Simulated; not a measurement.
# GeSe (Fm-3m): equation of state with a fit in Python

A script is to give an equation of state with a fit; the system is GeSe (Fm-3m).

Program: an electronic-structure code, driven from Python. Level of theory: DFT PBE, plane waves, PAW. These are calculated values, not measurements.

**1. The structure**

The structure is cubic, space group Fm-3m (No. 225). Conventional cell: a = 5.617 Å, b = 5.617 Å, c = 5.617 Å, α = 90.00°, β = 90.00°, γ = 90.00°. Ge (site symmetry m-3m) has 6 Se at 2.81 Å as nearest neighbours. Around Se (site symmetry m-3m) lie 6 Ge at 2.81 Å.

No structure file is read: the coordinates are typed or built in the script.

**2. The script**

Input file run_eos.py:

```python
import dft as az
from ase.eos import EquationOfState
from ase.units import GPa
import numpy as np

vectors0 = np.array([
    [0.0, 2.808454, 2.808454],
    [2.808454, 0.0, 2.808454],
    [2.808454, 2.808454, 0.0],
])
sites = [
    ("Ge", (0.0, 0.0, 0.0)),
    ("Se", (0.5, 0.5, 0.5)),
]


def build(cell):
    crystal = az.Crystal(lattice=az.Lattice.of(cell))
    for symbol, position in sites:
        crystal = crystal.atom(symbol, position)
    return crystal


def main() -> None:
    volumes, energies, pressures = [], [], []
    for scale in np.linspace(0.88, 1.12, 7):
        cell = vectors0 * scale ** (1 / 3)
        job = (
            build(cell).calculation()
            .functional("pbe")
            .basis(550)
            .occupations(az.OccupationsMethod.FIXED)
            .kpoints(5, 5, 5)
            .stress()
        )
        data = job.run(threads=1).report
        volumes.append(abs(np.linalg.det(cell)) / len(sites))
        energies.append(data["free_energy_ev"] / len(sites))
        pressures.append(np.trace(data["stress_gpa"]) / 3)
        print(f"V = {volumes[-1]:8.4f} A^3/atom  F = {energies[-1]:.5f} eV/atom  P = {pressures[-1]:8.3f} GPa")

    eos = EquationOfState(volumes, energies, eos="murnaghan")
    v0, e0, bulk = eos.fit()
    print(f"V0 = {v0:.4f} A^3/atom, E0 = {e0:.5f} eV/atom, B = {bulk / GPa:.1f} GPa")
    eos.plot("eos.png")


if __name__ == "__main__":
    main()
```

**3. The input behind the calls**

The package turns the script's settings into the engine's input (first run):

```yaml
crystal:
  lattice:
    - [0.0, 2.6912964526494805, 2.6912964526494805]
    - [2.6912964526494805, 0.0, 2.6912964526494805]
    - [2.6912964526494805, 2.6912964526494805, 0.0]
  atoms:
    - { symbol: Ge, position: [0.0, 0.0, 0.0] }
    - { symbol: Se, position: [0.5, 0.5, 0.5] }
basis:
  ecutwfc: 550.0
kpoints:
  mp_grid:
    grid: [5, 5, 5]
hamiltonian:
  xc: pbe
scf:
  occupations:
    method: fixed
output:
  stress: true
```

**4. Launch**

On the command line:

```console
> python run_eos.py
```

The program printed:

```text
V =  19.4933 A^3/atom  F = -4882.14833 eV/atom  P =   11.685 GPa
V =  20.3793 A^3/atom  F = -4882.20116 eV/atom  P =    7.561 GPa
V =  21.2654 A^3/atom  F = -4882.23334 eV/atom  P =    4.187 GPa
V =  22.1514 A^3/atom  F = -4882.24857 eV/atom  P =    1.413 GPa
V =  23.0375 A^3/atom  F = -4882.24987 eV/atom  P =   -0.872 GPa
V =  23.9236 A^3/atom  F = -4882.23967 eV/atom  P =   -2.754 GPa
V =  24.8096 A^3/atom  F = -4882.22002 eV/atom  P =   -4.300 GPa
V0 = 22.6823 A^3/atom, E0 = -4882.25084 eV/atom, B = 57.1 GPa
```

It took 6.1 s on 1 thread of Arm Neoverse V2, shared host; peak memory 0.38 GiB.

**5. Inputs of later runs**

The engine's inputs for some of the other runs:

Run 2, against run 1:

```diff
@@ -3,3 +3,3 @@
-    - [0.0, 2.6912964526494805, 2.6912964526494805]
-    - [2.6912964526494805, 0.0, 2.6912964526494805]
-    - [2.6912964526494805, 2.6912964526494805, 0.0]
+    - [0.0, 2.731470979349651, 2.731470979349651]
+    - [2.731470979349651, 0.0, 2.731470979349651]
+    - [2.731470979349651, 2.731470979349651, 0.0]
```

Run 6, against run 1:

```diff
@@ -3,3 +3,3 @@
-    - [0.0, 2.6912964526494805, 2.6912964526494805]
-    - [2.6912964526494805, 0.0, 2.6912964526494805]
-    - [2.6912964526494805, 2.6912964526494805, 0.0]
+    - [0.0, 2.8814332724087737, 2.8814332724087737]
+    - [2.8814332724087737, 0.0, 2.8814332724087737]
+    - [2.8814332724087737, 2.8814332724087737, 0.0]
```

Run 7, against run 1:

```diff
@@ -3,3 +3,3 @@
-    - [0.0, 2.6912964526494805, 2.6912964526494805]
-    - [2.6912964526494805, 0.0, 2.6912964526494805]
-    - [2.6912964526494805, 2.6912964526494805, 0.0]
+    - [0.0, 2.916576166064028, 2.916576166064028]
+    - [2.916576166064028, 0.0, 2.916576166064028]
+    - [2.916576166064028, 2.916576166064028, 0.0]
```

Lines on the test bed's own set-up are left out of the output.

**6. Run by run**

One row for each of the 7 runs:

```
run  volume (Å³/atom)  energy from run 5 (meV/atom)  pressure (GPa)  gap on the mesh (eV)  SCF cycles  CPU time (s)
  1            19.493                        101.54           11.68                  0.88           6          0.68
  2            20.379                         48.71            7.56                  1.00           6           0.6
  3            21.265                         16.53            4.19                  1.04           6          0.63
  4            22.151                          1.29            1.41                  1.07           6          0.64
  5            23.037                          0.00           -0.87                  1.10           6          0.71
  6            23.924                         10.20           -2.75                  1.10           6          0.72
  7            24.810                         29.84           -4.30                  1.10           6          0.69
```

**7. What came out**

```
                      quantity            value
                 runs compared                7
               range of energy  101.54 meV/atom
lowest point, volume (Å³/atom)           23.037
      equilibrium volume (fit)    22.68 Å³/atom
            bulk modulus (fit)           57 GPa
```

A third-order Birch-Murnaghan fit through the 7 points (the script's own form differs a little) has its minimum at 22.68 Å³ an atom, 2.4 % above the typed cell, with a bulk modulus of 57 GPa and dB/dP = 3.9. From that minimum the energy rises by 102.5 meV an atom on the compressed side and 30.8 meV on the expanded side. Caveats:
- For a gap this small the mesh is coarse, and bands can meet between its points.
- Pressure is positive in compression.
- This cell is a computed structure, which may not be the phase found in nature.
